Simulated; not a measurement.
# YRu2Rh4, before and after

A trial structure of YRu2Rh4 was built thus: species swapped into a database cell of ZrV2Ga4 (I4/mmm, No. 139), with Y on the Zr sites, Ru on the V sites and Rh on the Ga sites. The dimensions are guesses.

start.cif

```cif
data_structure
_symmetry_space_group_name_H-M 'I4/mmm'
_symmetry_Int_Tables_number 139
_cell_length_a 6.1694
_cell_length_b 6.1694
_cell_length_c 4.9499
_cell_angle_alpha 90.000
_cell_angle_beta 90.000
_cell_angle_gamma 90.000
_cell_volume 188.40
loop_
_atom_site_label
_atom_site_type_symbol
_atom_site_symmetry_multiplicity
_atom_site_Wyckoff_symbol
_atom_site_fract_x
_atom_site_fract_y
_atom_site_fract_z
_atom_site_occupancy
Y1 Y 2 a 0.00000 0.00000 0.00000 1
Ru1 Ru 4 d 0.00000 0.50000 0.25000 1
Rh1 Rh 8 h 0.80306 0.80306 0.50000 1
```

Theory: DFT PBE, scalar-relativistic, plane waves, PAW. Cutoff 420 eV, Gaussian smearing, Γ-centred meshes. Cell and atoms relax first on a coarse mesh, the cell is then made exact in the group found at 0.06 to 0.08 Å, and last on a converged mesh; the steps can't lower the symmetry of their start. No spin polarisation.

end.cif

```cif
data_structure
_symmetry_space_group_name_H-M 'I4/mmm'
_symmetry_Int_Tables_number 139
_cell_length_a 6.6246
_cell_length_b 6.6246
_cell_length_c 5.0947
_cell_angle_alpha 90.000
_cell_angle_beta 90.000
_cell_angle_gamma 90.000
_cell_volume 223.58
loop_
_atom_site_label
_atom_site_type_symbol
_atom_site_symmetry_multiplicity
_atom_site_Wyckoff_symbol
_atom_site_fract_x
_atom_site_fract_y
_atom_site_fract_z
_atom_site_occupancy
Y1 Y 2 a 0.00000 0.00000 0.00000 1
Ru1 Ru 4 d 0.00000 0.50000 0.25000 1
Rh1 Rh 8 h 0.80107 0.80107 0.50000 1
```

The symmetry stays I4/mmm (No. 139). The volume per atom grows by 18.7 %, from 13.5 to 16.0 Å³. The shortest distance goes from 2.43 Å (Rh–Rh) to 2.55 Å (Ru–Ru).

For YRu2Rh4, the volume per atom is 15.97 Å³, the density is 10.44 g/cm³ and the energy over the elements is −0.19 eV/atom. The gap on the 8×8×8 mesh of the 7-atom cell is 0 eV (a metal).

Energies over the elements count from the elements' standard structures at the same level, with no fitted energy shifts. A negative formation energy is needed for stability but isn't enough: competing phases decide.

The last run used Gaussian smearing of 0.10 eV. A later test with randomly moved atoms came back to the same energy, though modes that don't fit the test's cell weren't probed.

Wall time of the runs with 7 atoms in the input, where recorded: PBE single point, 15 s; PBE cell relaxation (2 runs), 15 to 66 s each. They ran on one thread of Intel Xeon 6975P-C (Granite Rapids). Launch command: `dft run input.yaml --threads 1 --pin off --max-ram 2560MiB --backend cpu --events-out ev --progress --plain --runs-dir out`. The times give a sense of scale, and aren't a controlled comparison. The hosts were shared with other jobs. The program was a development build.
